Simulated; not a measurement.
An input:

```yaml
crystal:
  lattice:
    - [0.0, 3.0338866982, 3.0338866982]
    - [3.0338866982, 0.0, 3.0338866982]
    - [3.0338866982, 3.0338866982, 0.0]
  atoms:
    - { symbol: As, position: [0.125, 0.125, 0.125] }
    - { symbol: As, position: [0.875, 0.875, 0.875] }
hamiltonian:
  xc: r2scan
  pseudopotentials:
    kind: paw_fr
    paw:
      As: "pseudopotentials/As.paw"
basis:
  ecutwfc: 500
  fft_grid_basis: typed
kpoints:
  mp_grid: { grid: [9, 9, 9], shift: [0, 0, 0] }
magnetization:
  noncollinear: true
  spin_orbit: true
scf:
  occupations: { method: fermi_dirac, width: 0.1 }
```

Output

```
Engine: dft, x86_64-unknown-linux-gnu
Pseudopotentials: kind: paw_fr
Pseudopotential: As, paw_fr, valence charge 15, recommended cutoff 500 eV (meta_gga) 
Functional definition: r2SCAN
  parameter k0 = 0.174
  parameter k1 = 0.065
  parameter a1 = 4.9479
  exchange = r2scan_x(k0 = k0, k1 = k1, a1 = a1)
  correlation = r2scan_c
non-collinear run that drives no moment, with spin-orbit: no starting moment large enough to seed its density (crystal.atoms[].spin), no starting occupations that ask for one, no magnetisation constraint and no magnetic field, so the semilocal B_xc is pinned to zero
Crystal: 2 atoms, lattice volume = 55.851 Å³
Basis set: ecut = 500 eV, 1411 PW (Γ), exchange–correlation on 128×128×128 points (64 copies of the dense FFT grid, shifted against one another)
Bands: 38, of which v1, the nominal top of the filled ones, is band 30 counted from 1 (29 counted from 0)
Symmetry: 48 space group operations + 48 with time reversal
Magnetic group: BNS 227.129 (UNI 1631), of the structure as read, at distance tolerance 3.8e-5 Å
k-points: 35 of 729
Projection manifold: j_resolved (fully-relativistic pseudo-atomic orbitals)
Non-local potential: As, projectors of the file, l = 0: 2, l = 1: 4, l = 2: 6, l = 3: 2
PAW form: soft (Blöchl's): semilocal exchange-correlation on the pseudo side does not see the compensation charge
PAW frozen core: As, regenerated for the run's functional (the file was generated under x = pbe(κ = 0.804, μ = 0.2195149727645171), c = pbe(β = 0.06672455060314922))
PAW one-centre angular grid: As, 590 points (default); XC on 257 of its mesh's 2695 points in the sphere
Initial density: superposition of atomic densities (chi_scale 0.1, normalization cell)
Initial wavefunctions: pseudopotential atomic-orbital guess
Functional: x = r2scan, c = r2scan; τ floored in thin density (d = 2e-4 eV/Å³)
iter 1 solved again at ethr=5.37e-4 eV; its pass at ethr=3.10e-3 eV (dr2=1.61e-1 eV) is discarded
SCF iter   1: F=—  HF=-9722.328530 eV  |F-HF|=—  |Δ(HF+E_count)|=         —  Δρ=1.69e-2  dr2=1.62e-1  dr2_τ=2.17e-4  dr2_m=0.00e0 (ungated)  ethr=5.37e-4  |M|=0.00e0 ∫|m|=0.00e0 μB  |m|>n=0.0e0 m-floor=0.0e0 τ_xc=0.0e0  β_m=0.30  ⟨swp⟩=1.2  Hψ=3917  notcnv=0
spin=Noncollinear: Kerker preconditioning applied to the charge; magnetization (m_x, m_y, m_z) channels mix plain (no charge-response kernel on spin).
SCF iter   2: F=—  HF=-9722.324560 eV  |F-HF|=—  |Δ(HF+E_count)|=   3.97e-3  Δρ=1.37e-2  dr2=1.09e-1  dr2_τ=1.01e-4  dr2_m=0.00e0 (ungated)  ethr=5.37e-4  |M|=0.00e0 ∫|m|=0.00e0 μB  |m|>n=0.0e0 m-floor=0.0e0 τ_xc=0.0e0  β_m=0.65  ⟨swp⟩=1.0  Hψ=665  notcnv=0
SCF iter   3: F=—  HF=-9722.321564 eV  |F-HF|=—  |Δ(HF+E_count)|=   3.00e-3  Δρ=3.21e-3  dr2=1.16e-2  dr2_τ=1.54e-5  dr2_m=0.00e0 (ungated)  ethr=3.64e-4  |M|=0.00e0 ∫|m|=0.00e0 μB  |m|>n=0.0e0 m-floor=0.0e0 τ_xc=0.0e0  β_m=0.64  ⟨swp⟩=2.1  Hψ=823  notcnv=0
SCF iter   4: F=—  HF=-9722.319482 eV  |F-HF|=—  |Δ(HF+E_count)|=   2.08e-3  Δρ=1.52e-3  dr2=2.12e-3  dr2_τ=2.24e-6  dr2_m=0.00e0 (ungated)  ethr=3.86e-5  |M|=0.00e0 ∫|m|=0.00e0 μB  |m|>n=0.0e0 m-floor=0.0e0 τ_xc=0.0e0  β_m=0.82  ⟨swp⟩=2.7  Hψ=1205  notcnv=0
SCF iter   5: F=—  HF=-9722.319805 eV  |F-HF|=—  |Δ(HF+E_count)|=   3.23e-4  Δρ=2.00e-4  dr2=1.44e-5  dr2_τ=2.49e-7  dr2_m=0.00e0 (ungated)  ethr=7.06e-6  |M|=0.00e0 ∫|m|=0.00e0 μB  |m|>n=0.0e0 m-floor=0.0e0 τ_xc=0.0e0  β_m=0.91  ⟨swp⟩=2.0  Hψ=847  notcnv=0
SCF iter   6: F=—  HF=-9722.319847 eV  |F-HF|=—  |Δ(HF+E_count)|=   4.22e-5  Δρ=6.95e-5  dr2=1.59e-6  dr2_τ=1.27e-8  dr2_m=0.00e0 (ungated)  ethr=4.81e-8  |M|=0.00e0 ∫|m|=0.00e0 μB  |m|>n=0.0e0 m-floor=0.0e0 τ_xc=0.0e0  β_m=0.96  ⟨swp⟩=3.0  Hψ=1254  notcnv=0
SCF iter   7: F=-9722.319851 eV  HF=-9722.319851 eV  |F-HF|=6.32e-8  |Δ(HF+E_count)|=   3.48e-6  Δρ=1.19e-5  dr2=7.95e-8  dr2_τ=3.48e-10  dr2_m=0.00e0 (ungated)  ethr=3.33e-10  |M|=0.00e0 ∫|m|=0.00e0 μB  |m|>n=0.0e0 m-floor=0.0e0 τ_xc=0.0e0  ⟨swp⟩=1.3  Hψ=1670  notcnv=0
SCF 1 converged in 7 iterations: F = -9722.319851 eV  dr2 = 7.95e-8
SCF converged after 7 iterations
Magnetization: |M| = 0.0000 μB,  M = (+0.0000, +0.0000, +0.0000) μB
Absolute magnetization: 0.0000 μB (∫|m|)
  site 0: m = (+0.0000, +0.0000, +0.0000) μB, |m| = 0.0000 μB  (R = 1.08 Å)
  site 1: m = (+0.0000, +0.0000, +0.0000) μB, |m| = 0.0000 μB  (R = 1.08 Å)
Free energy (F): -9722.319851 eV
Harris-Foulkes:  -9722.319851 eV  (|F-HF|=6.32e-8)
Internal energy: -9722.271403 eV  (E = F + TS)
E sigma→0 (E₀):  -9722.295627 eV
Entropy (-TS):   -0.048448 eV (-24.224 meV/atom)
Fermi energy:    7.081414 eV
--- Per-component energies (eV) ---
  E_band       = -588.078834
  E_kinetic    = 202.780856
  E_local      = -4005.713495  (includes V_loc(G=0)·N_el)
  E_nonlocal   = -1340.746639
  E_hartree    = 2134.975081
  E_xc         = -146.993137
  E_vxc        = -167.496682  (∫ρ·V_xc dr)
  E_paw        = -3687.381973  (= ΣΔE_a)
  E_vpaw       = 443.862739  (= ΣTr[D̂ρ^β])
  E_aug_tail   = -0.000012  (compensation charges beyond the density's cutoff)
  E_vtau       = 9.269018  (kinetic-family band-sum trace: ∫τ·v_τ [+ j·A + Jᵃ·Aᵃ] dr)
  E_ewald      = -2876.309782
  E_core_change = -2.882303  (= ΣΔE_core)
  E_smearing   = -0.048448  (= −TS)
  E_closure    = -0.000000  (closes the sum)
  Σ components = -9722.319851   (vs F -9722.319851, Δ=0.00e0)
```

Launched by

```sh
dft run input.yaml --threads 1 --pin off --max-ram 3584MiB --backend cpu --events-out ev --progress --plain --runs-dir out
```

On 1 thread of Intel(R) Xeon(R) Platinum 8259CL CPU @ 2.50GHz (Skylake/Cascade Lake) (shared host) this took about 30 s of wall time and 27 s of CPU time.
